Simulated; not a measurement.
# Energy ranking of TaMo₂Au₂ structures

Computed with DFT PBE, scalar-relativistic, plane waves, PAW. All cells share a 420 eV cutoff and Γ-centred k meshes spaced at most about 0.3 Å⁻¹ (about 0.25 or finer for metals, 2π included). No spin polarisation.

Energies over the elements count from the elements' standard structures at the same level, with no fitted energy shifts.

Temperature and zero-point effects are left out. Only the structures computed here compete, so a lower one can exist. Spin–orbit coupling, which can matter for Au and Ta, is left out.

Invented guesses were relaxed alike, and ends that match in structure were merged. ΔE counts from the first row. Coordination counts all near atoms (those within 1.25 times the shortest distance at each site; a plus sign parts nearer from farther groups). The ends were matched against large subsets of the Crystallography Open Database and the Materials Project, so a missing match doesn't prove that a structure is unreported.

```
#            reached from  type and space group  atoms  Å³/atom          coordination  ΔE (meV/atom)  gap on mesh (eV)  in databases
1   LaAl2Ge2 type (P-3m1)       P-3m1 (No. 164)      5     17.5  Ta 12, Mo 3+9, Au 12              0              0.00      no match
2  YbSi2Au2 type (I4/mmm)      I4/mmm (No. 139)      5     18.7      Ta 8, Mo 1, Au 8            260              0.00      no match
3  Ce2MgGe2 type (P4/mbm)      P4/mbm (No. 127)     10     17.6  Ta 4+8, Mo 6+5, Au 9            295              0.00      no match
4             random cell      P6/mmm (No. 191)      5     25.3  Ta 2, Mo 2+6, Au 3+6           1434              0.00      no match
5             random cell         Cmmm (No. 65)      5     35.7      Ta 6, Mo 1, Au 4           1857              0.00      no match
```

The lowest: Space group P-3m1 (No. 164), trigonal, a = 2.990 Å, c = 11.285 Å. Around Ta lie 6 Au at 2.91 Å and 6 Ta at 2.99 Å; Mo is surrounded by 3 Mo at 2.52 Å, 3 Au at 2.94 Å and 6 Mo at 2.99 Å; Au is surrounded by 3 Ta at 2.91 Å, 3 Mo at 2.94 Å and 6 Au at 2.99 Å. Its energy over the elements is +0.22 eV/atom. The separate elements lie lower, so it is unstable against them. An observed structure of this formula, if there is one, may be missing.

```cif
data_structure
_symmetry_space_group_name_H-M 'P-3m1'
_symmetry_Int_Tables_number 164
_cell_length_a 2.9898
_cell_length_b 2.9898
_cell_length_c 11.2847
_cell_angle_alpha 90.000
_cell_angle_beta 90.000
_cell_angle_gamma 120.000
_cell_volume 87.36
loop_
_atom_site_label
_atom_site_type_symbol
_atom_site_symmetry_multiplicity
_atom_site_Wyckoff_symbol
_atom_site_fract_x
_atom_site_fract_y
_atom_site_fract_z
_atom_site_occupancy
Ta1 Ta 1 a 0.00000 0.00000 0.00000 1
Mo1 Mo 2 d 0.66667 0.33333 0.41880 1
Au1 Au 2 d 0.66667 0.33333 0.79222 1
```

The second: Space group I4/mmm (No. 139), tetragonal, a = 3.830 Å, c = 12.747 Å. Ta has 8 Mo at 2.93 Å; Mo is surrounded by 1 Mo at 2.23 Å, 4 Au at 2.82 Å and 4 Ta at 2.93 Å; Au is surrounded by 4 Au at 2.71 Å and 4 Mo at 2.82 Å. Counting all near atoms, the first has Ta 12, Mo 3+9, Au 12 and the second has Ta 8, Mo 1, Au 8. Cells relaxed within their symmetry can be saddle points. Some structure types and database cells were kept out of the candidates from the start, so a known form may be missing.
